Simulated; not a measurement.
The calculation used an electronic-structure code, DFT PBE, scalar-relativistic, plane waves, PAW. All cells share a 420 eV cutoff and Γ-centred k meshes spaced at most about 0.3 Å⁻¹ (about 0.25 or finer for metals, 2π included). No spin polarisation in the final relaxations.

All energies are static (0 K, no zero-point motion).

Compare these two cells of Au2S3, each relaxed at this level.

A.

```yaml
crystal:
  lattice:
    - [3.40343, 0.00000, 0.00000]
    - [0.00000, 3.40343, 0.00000]
    - [0.00000, 0.00000, 8.30006]
  atoms:
    - { symbol: S, position: [0.50000, 0.50000, 0.00000] }
    - { symbol: S, position: [0.50000, 0.50000, 0.38085] }
    - { symbol: S, position: [0.50000, 0.50000, 0.61915] }
    - { symbol: Au, position: [0.00000, 0.00000, 0.82114] }
    - { symbol: Au, position: [0.00000, 0.00000, 0.17886] }
```

B.

```yaml
crystal:
  lattice:
    - [4.06729, 0.00000, 0.00000]
    - [-2.03365, 3.52238, 0.00000]
    - [0.00000, 0.00000, 8.52812]
  atoms:
    - { symbol: S, position: [0.33333, 0.66667, 0.00000] }
    - { symbol: S, position: [0.33333, 0.66667, 0.26905] }
    - { symbol: S, position: [0.33333, 0.66667, 0.73095] }
    - { symbol: Au, position: [0.00000, 0.00000, 0.67242] }
    - { symbol: Au, position: [0.00000, 0.00000, 0.32758] }
```

Question: Which is lower in energy, and by how much?

Answer: B is lower, by 150 meV/atom. A has space group P4/mmm (No. 123), 19.2 Å³/atom and no gap on its mesh; B has space group P-6m2 (No. 187), 24.4 Å³/atom and no gap. Counting S atoms around Au (those within 1.25 times the shortest such distance or 1.15 times the sum of covalent radii, 1.27 where that leaves under three), A has Au 8 and B has Au 3. A holds S–S pairs (shortest 1.98 Å); B holds S–S units of three or more atoms (shortest 2.29 Å). The lower one is the more open, so pressure narrows the difference. Even the lower one lies +0.33 eV/atom against the reference forms of the elements (uncorrected), so neither is stable at this level. In A, around S on a site of symmetry 4/mmm lie 8 Au at 2.83 Å, 2 S at 3.16 Å and 4 S at 3.40 Å; around S on a site of symmetry 4mm lie 1 S at 1.98 Å, 4 Au at 2.93 Å and 1 S at 3.16 Å; Au has 8 S at 2.83–2.93 Å, 1 Au at 2.97 Å and 4 Au at 3.40 Å. In B, S on a site of symmetry -6m2 has 2 S at 2.29 Å; S on a site of symmetry 3m is surrounded by 1 S at 2.29 Å and 3 Au at 2.40 Å; Au is surrounded by 3 S at 2.40 Å and 1 Au at 2.94 Å. Both come from invented guesses.

Spin–orbit coupling, which can matter for Au, is left out. Cells relaxed within their symmetry can be saddle points.

Run times: of two of the runs behind this (PBE cell relaxation; inputs of 5 atoms), the shorter took 2.4 min of wall time and the longer 3.9 min, on one thread of Intel Xeon at 2.5 GHz (Skylake/Cascade Lake). Launch command: `dft run input.yaml --threads 1 --pin off --max-ram 2560MiB --backend cpu --events-out ev --progress --plain --runs-dir out`. The hosts were shared, so the times are rough. The program was a development build.
